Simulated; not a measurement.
**Energy ranking of NbTe₆Mo₂ structures**

Computed with an electronic-structure code, DFT PBE, scalar-relativistic, plane waves, PAW. Settings: cutoff 420 eV, Γ-centred meshes spaced at most about 0.3 Å⁻¹, and about 0.25 Å⁻¹ or finer for metals (2π included), Gaussian smearing. No spin polarisation.

Energies over the elements count from the elements' standard structures at the same level, with no fitted energy shifts.

These are static total energies at zero pressure. Larger cells and other orderings weren't all tried, so the list isn't exhaustive. For metals, differences of a few meV/atom aren't resolved. No dispersion correction is applied, so the spacing and binding between layers, chains or molecules are poorly described (P-31m, R-3, P-3m1), and this can change margins and order among such cells. These runs have no spin–orbit coupling, which can matter for Te. The reference form of Te is held partly by dispersion forces, which this level lacks.

Invented guesses were relaxed alike, and ends that match in structure were merged. ΔE counts from the first row. Coordination counts Te atoms around Mo and Nb (those within 1.25 times the shortest such distance or 1.15 times the sum of covalent radii). The ends were matched against large subsets of the Crystallography Open Database and the Materials Project, so a missing match doesn't prove that a structure is unreported.

| # | reached from | type and space group | atoms | Å³/atom | coordination | ΔE (meV/atom) | gap on mesh (eV) | in databases |
| --- | --- | --- | --- | --- | --- | --- | --- | --- |
| 1 | Nb/Mo ordered on a cell of NbTe2 | P-31m (No. 162) | 9 | 29.3 | Nb 6, Mo 6 | 0 | 0.00 | no match |
| 2 | Nb/Mo ordered on a cell of NbTe2 | R-3 (No. 148) | 9 | 29.3 | Nb 6, Mo 6 | 0 | 0.00 | no match |
| 3 | Nb/Mo ordered on a cell of NbTe2 | P-3m1 (No. 164) | 9 | 28.7 | Nb 6, Mo 6 | 19 | 0.00 | no match |

The first two are tied within the noise. The first: Space group P-31m (No. 162), trigonal, a = 6.175 Å, c = 7.983 Å. Nb has 6 Te at 2.79 Å; Te is surrounded by 2 Mo at 2.76 Å and 1 Nb at 2.79 Å; around Mo lie 6 Te at 2.76 Å. Its energy over the elements is −0.22 eV/atom. A negative formation energy is needed for stability but isn't enough: competing phases decide. An observed structure of this formula, if there is one, may be missing.

```
CELL_PARAMETERS angstrom
6.17478 0.00000 0.00000
-3.08739 5.34752 0.00000
0.00000 0.00000 7.98255
ATOMIC_POSITIONS crystal
Nb 0.00000 0.00000 0.00000
Te 0.66260 0.00000 0.76792
Te 0.33740 0.33740 0.76792
Te 0.00000 0.66260 0.76792
Te 0.33740 0.00000 0.23208
Te 0.00000 0.33740 0.23208
Te 0.66260 0.66260 0.23208
Mo 0.33333 0.66667 0.00000
Mo 0.66667 0.33333 0.00000
```

The second: Space group R-3 (No. 148), trigonal, a = 6.175 Å, c = 23.972 Å. Nb has 6 Te at 2.79 Å; around Te lie 2 Mo at 2.76 Å and 1 Nb at 2.79 Å; Mo has 6 Te at 2.76 Å. Counting Te atoms around Mo and Nb, the first and the second both have Nb 6, Mo 6. Cells relaxed within their symmetry can be saddle points.

```
Nb Te Mo
1.0
     3.08727    1.78243    7.99082
    -3.08727    1.78243    7.99082
     0.00000   -3.56487    7.99082
Nb Te Mo
1 6 2
Cartesian
  0.0000 0.0000 0.0000
  1.0041 -1.7829 14.1288
  -2.0461 0.0219 14.1288
  1.0420 1.7610 14.1288
  -1.0420 -1.7610 9.8437
  2.0461 -0.0219 9.8437
  -1.0041 1.7829 9.8437
  0.0000 0.0000 15.9811
  0.0000 0.0000 7.9914
```
